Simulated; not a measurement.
This run on TePd needs a look.

The input input.yaml:

```yaml
crystal:
  lattice:
    - [0.0, 3.31059896, 3.31059896]
    - [3.31059896, 0.0, 3.31059896]
    - [3.31059896, 3.31059896, 0.0]
  atoms:
    - { symbol: Pd, position: [0.0, 0.0, 0.0] }
    - { symbol: Te, position: [0.25, 0.25, 0.25] }
hamiltonian:
  xc: lda
  pseudopotentials: { kind: paw }
kpoints:
  mp_grid: { grid: [1, 1, 1] }
  band_path:
    path:
      - [[0.0, 0.0, 0.0], [0.5, 0.0, 0.5], [0.5, 0.25, 0.75], [0.375, 0.375, 0.75], [0.0, 0.0, 0.0], [0.5, 0.5, 0.5], [0.625, 0.25, 0.625], [0.5, 0.25, 0.75], [0.5, 0.5, 0.5], [0.375, 0.375, 0.75]]
      - [[0.625, 0.25, 0.625], [0.5, 0.0, 0.5]]
    npoints: 14
scf:
  occupations: { method: fermi_dirac, width: 0.05 }
  n_extra_bands: 6
  max_iter: 100
output:
  forces: true
  stress: true
  eigenvalues: true
  fatbands: true
```

Potentials or basis: built-in PAW.

Launch:

```console
$ dft run input.yaml --threads 2 --pin off --max-ram 5632MiB --backend cpu --events-out ev --progress --plain --runs-dir out
```

Output:

```text
Warning: RAYON_NUM_THREADS=2 ignored (pool sized by the plan → 2); use --threads N
[... 1 line left out ...]
Engine: dft, aarch64-unknown-linux-gnu
Pseudopotentials: kind: paw
Pseudopotential: Pd, paw, valence charge 18, recommended cutoff 420 eV (normal), Pd.paw
Pseudopotential: Te, paw, valence charge 16, recommended cutoff 420 eV (normal), Te.paw
Functional definition: SPW92
  exchange = slater_x
  correlation = pw_c
Crystal: 2 atoms, lattice volume = 72.569 Å³
Basis set: ecut = 420 eV, 1411 PW (Γ)
Bands: 23, of which v1, the nominal top of the filled ones, is band 17 counted from 1 (16 counted from 0)
Symmetry: 24 space group operations
Space group: F-43m (ITA 216), of the structure as read, at distance tolerance 4.2e-5 Å
k-points: 1
Non-local potential: Pd, projectors of the file, l = 0: 2, l = 1: 2, l = 2: 2, l = 3: 1
Non-local potential: Te, projectors of the file, l = 0: 2, l = 1: 2, l = 2: 2, l = 3: 2
PAW form: soft (Blöchl's): semilocal exchange-correlation on the pseudo side does not see the compensation charge
PAW frozen core: Pd, regenerated for the run's functional, and the local potential with it (the file was generated under x = pbe(κ = 0.804, μ = 0.2195149727645171), c = pbe(β = 0.06672455060314922))
PAW frozen core: Te, regenerated for the run's functional, and the local potential with it (the file was generated under x = pbe(κ = 0.804, μ = 0.2195149727645171), c = pbe(β = 0.06672455060314922))
[... 26 lines left out ...]
Harris-Foulkes:  -13663.013199 eV  (|F-HF|=4.42e-8)
Internal energy: -13662.751559 eV  (E = F + TS)
E sigma→0 (E₀):  -13662.882379 eV
Entropy (-TS):   -0.261641 eV (-130.821 meV/atom)
Fermi energy:    7.720211 eV
--- Per-component energies (eV) ---
  E_band       = -648.066171
  E_kinetic    = 703.822706
  E_local      = -4702.692162  (includes V_loc(G=0)·N_el)
  E_nonlocal   = -75.746162
  E_hartree    = 2229.067535
  E_xc         = -287.745257
  E_vxc        = -311.304007  (∫ρ·V_xc dr)
  E_paw        = -8136.927277  (= ΣΔE_a)
  E_vpaw       = -720.267026  (= ΣTr[D̂ρ^β])
  E_aug_tail   = -0.000002  (compensation charges beyond the density's cutoff)
  E_ewald      = -3393.890334
  E_core_change = 1.359395  (= ΣΔE_core)
  E_smearing   = -0.261641  (= −TS)
  E_closure    = 0.000000  (closes the sum)
  Σ components = -13663.013200   (vs F -13663.013200, Δ=0.00e0)
--- Forces (eV/Å), atoms counted from 1 ---
  atom   1  Pd    -0.00000000    -0.00000000    -0.00000000
  atom   2  Te     0.00000000    -0.00000000    -0.00000000
  max |Σ_I F_I| component: 1.74e-23 eV/Å
--- Stress (GPa, compression-positive) ---
       12.926262       0.000000       0.000000
       -0.000000      12.926262      -0.000000
        0.000000       0.000000      12.926262
  P = ⅓ Tr σ = 12.9263 GPa (129.263 kbar)
[... 3 lines left out ...]
```

**Question.** Diagnose the run.

**Answer.** The run converged. The input holds a flaw that was put in on purpose: one k-point for a small cell (kpoints.mp_grid.grid = 1 × 1 × 1). The program doesn't stop on it, so the numbers can't be trusted though the run ends normally.

A sound run on the same cell differs in these lines of the main input:
```diff
@@ -13 +13 @@
-  mp_grid: { grid: [1, 1, 1] }
+  mp_grid: { grid: [7, 7, 7] }
@@ -22 +21,0 @@
-  max_iter: 100
```

Timing: of two timed runs behind this (LDA band structure; inputs of 2 atoms), the shorter took 8.7 s of wall time and the longer 11 s, on 2 threads of Arm Neoverse V1. The hosts were shared, and the program was a development build.
